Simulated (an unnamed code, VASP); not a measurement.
Sb in VASP and in the unnamed code

File INCAR:

```
PREC     = Accurate       # precision mode
ENCUT    = 600            # plane-wave cutoff, eV
EDIFF    = 1E-6           # SCF threshold, eV
ISMEAR   = -1             # smearing method
SIGMA    = 0.1            # smearing width, eV
LREAL    = F              # projectors in reciprocal space
LASPH    = T              # aspherical terms in the spheres
NELM     = 60             # most SCF steps
ALGO     = Normal         # electronic algorithm
ISIF     = 3              # what is computed and relaxed
LWAVE    = F              # write WAVECAR
LCHARG   = F              # write CHGCAR
GGA      = RE             # functional
IBRION   = 2              # ionic algorithm
NSW      = 80             # ionic steps
EDIFFG   = -0.01          # ionic threshold
```

KPOINTS

```
regular mesh
0
Gamma
  8 8 8
```

Contents of POSCAR:

```
Sb
1.0
    0.0000000000      3.3230904857      3.3230904857
    3.3230904857      0.0000000000      3.3230904857
    3.3230904857      3.3230904857      0.0000000000
Sb
2
Direct
    0.1250000000      0.1250000000      0.1250000000
    0.8750000000      0.8750000000      0.8750000000
```

Input for the unnamed code:

```yaml
crystal:
  lattice:
    - [0.0, 3.3230904857, 3.3230904857]
    - [3.3230904857, 0.0, 3.3230904857]
    - [3.3230904857, 3.3230904857, 0.0]
  atoms:
    - { symbol: Sb, position: [0.125, 0.125, 0.125] }
    - { symbol: Sb, position: [0.875, 0.875, 0.875] }
hamiltonian:
  xc: revpbe
  pseudopotentials:
    kind: paw
    paw:
      Sb: "pseudopotentials/Sb.paw"
basis:
  ecutwfc: 420
  fft_grid_basis: typed
kpoints:
  mp_grid: { grid: [8, 8, 8], shift: [0, 0, 0] }
magnetization:
  spin_polarized: false
scf:
  occupations: { method: fermi_dirac, width: 0.1 }
relax:
  max_steps: 60
  f_tol: 0.01
  cell: {}
```

The cell was built by a generator and needn't be a form met in nature.

Alike in both runs: task relaxation of cell and atoms; functional revPBE; k mesh 8 × 8 × 8; occupations fermi-dirac, width 0.1 eV; no spin polarisation.

|  | VASP | unnamed code |
| --- | --- | --- |
| version | VASP 6.6.1 | unnamed code |
| potentials or method | VASP PAW PBE potentials, release 64 (Sb) | plane waves (420 eV) with PAW, scalar-relativistic |
| plane-wave cutoff (eV) | 600 | 420 |
| valence electrons in the cell | 10 | 30 |

VASP gave:

```
relaxed volume (Å³/atom)                                     : 43.90
relaxed cell length with the largest relative difference (Å) : 4.989
energy change over the relaxation (meV/atom)                 : -145
```

Question: Which values does the unnamed code return?

Answer: Relaxed volume (Å³/atom): 43.88; relaxed cell length with the largest relative difference (Å): 4.988; energy change over the relaxation (meV/atom): -145.

The two sets of potentials don't hold the same shells in valence.

Caveats: the volume moved by over 15 % (VASP); the PAW data sets were made with another functional, which shifts forces and pressure a little (VASP). The runs have no spin-orbit coupling, so splittings on Sb are missing.
